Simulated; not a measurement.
# Zn2CdO3: rattling a relaxed structure

The cell was found from a structure generator's guess, not taken from experiment.

Computed with DFT PBE, scalar-relativistic, plane waves, PAW. Cutoff 420 eV; k points 14×14×14 on the computed 6-atom cell (Γ-centred); Gaussian smearing, width 0.01 eV; no spin polarisation.

The cell below (6 atoms, space group I-4m2 (No. 119)) is relaxed within its symmetry.

```xyz
6
Lattice="-1.6816 1.6816 7.2598 1.6816 -1.6816 7.2598 1.6816 1.6816 -7.2598" Properties=species:S:1:pos:R:3 pbc="T T T"
Zn    0.0000    0.0000   11.9890
Zn    0.0000    0.0000    2.5307
Cd    0.0000    0.0000    7.2598
O     1.6816    0.0000    5.8262
O     1.6816    0.0000    1.4336
O     0.0000    1.6816    3.6299
```

For the test a repeat of it with 12 atoms (edges 3.36, 6.73, 7.64 Å) was strained at random (σ = 1.5 % a component), the atoms were moved at random (σ = 0.10 Å), and all was relaxed again on a coarse 6×4×6 mesh (in the run’s order of axes) with 0.20 eV smearing, with no symmetry imposed.

Q: Does it come back?

A: It returns, within 1 meV/atom of the unmoved cell on that mesh and with the same symmetry when read at 0.1 Å. No instability shows in this cell; modes of other wave vectors, which need another repeat, aren't tested.

Wall time of the runs, where recorded: PBE single point (12 atoms), 26 s; PBE cell relaxation (2 runs, 6 to 12 atoms), 5.5 to 5.6 min each. They ran on one thread of Arm Neoverse V2 or Intel Xeon 6975P-C (Granite Rapids). Each time covers all that its run computed. The hosts were shared, so the times are rough. The program was a development build.
